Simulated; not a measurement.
Theory: DFT PBE, scalar-relativistic, plane waves, PAW. Settings: cutoff 420 eV, Γ-centred meshes spaced at most about 0.3 Å⁻¹, and about 0.25 Å⁻¹ or finer for metals (2π included), Gaussian smearing. No spin polarisation.

Temperature and zero-point effects are left out.

Two relaxed structures of Sc₂InSb₃:

A.

```
CELL_PARAMETERS angstrom
4.21317 0.00000 0.00000
0.00000 4.21317 0.00000
0.00000 0.00000 8.46240
ATOMIC_POSITIONS crystal
Sc 0.00000 0.50000 0.70846
Sc 0.50000 0.00000 0.29154
In 0.00000 0.00000 0.00000
Sb 0.50000 0.50000 0.00000
Sb 0.00000 0.50000 0.35062
Sb 0.50000 0.00000 0.64938
```

B.

```
CELL_PARAMETERS angstrom
-2.09420 2.97341 6.56526
2.09420 -2.97341 6.56526
2.09420 2.97341 -6.56526
ATOMIC_POSITIONS crystal
Sc 0.66442 0.66442 0.00000
Sc 0.33558 0.33558 0.00000
In 0.00000 0.00000 0.00000
Sb 0.50000 0.00000 0.50000
Sb 0.82402 0.32402 0.50000
Sb 0.17598 0.67598 0.50000
```

Question: Which form is favoured at zero pressure, and by what margin per atom?

Answer: They are level within the accuracy (3 meV/atom apart, with B the lower in these runs). A has space group P-4m2 (No. 115), 25.0 Å³/atom and no gap on its mesh; B has Sc and In ordered on rock salt sites, space group Immm (No. 71), 27.3 Å³/atom and no gap. Counting Sb atoms around In and Sc (those within 1.25 times the shortest such distance or 1.15 times the sum of covalent radii; a plus sign parts nearer from farther groups), A has Sc 7, In 4+4 and B has Sc 6, In 6. Both come from invented guesses. The lowest form computed isn't among them: it has Sc and In ordered on rock salt sites, space group I4/mmm (No. 139), 27.2 Å³/atom and lies 46 meV/atom below the best shown.

The k mesh leaves some 4 meV/atom of noise in the energy of each metallic cell. Spin–orbit coupling, which can matter for Sb, is left out. Cells relaxed within their symmetry can be saddle points. Some candidate types were left out of the draw beforehand, so a known form may be missing.
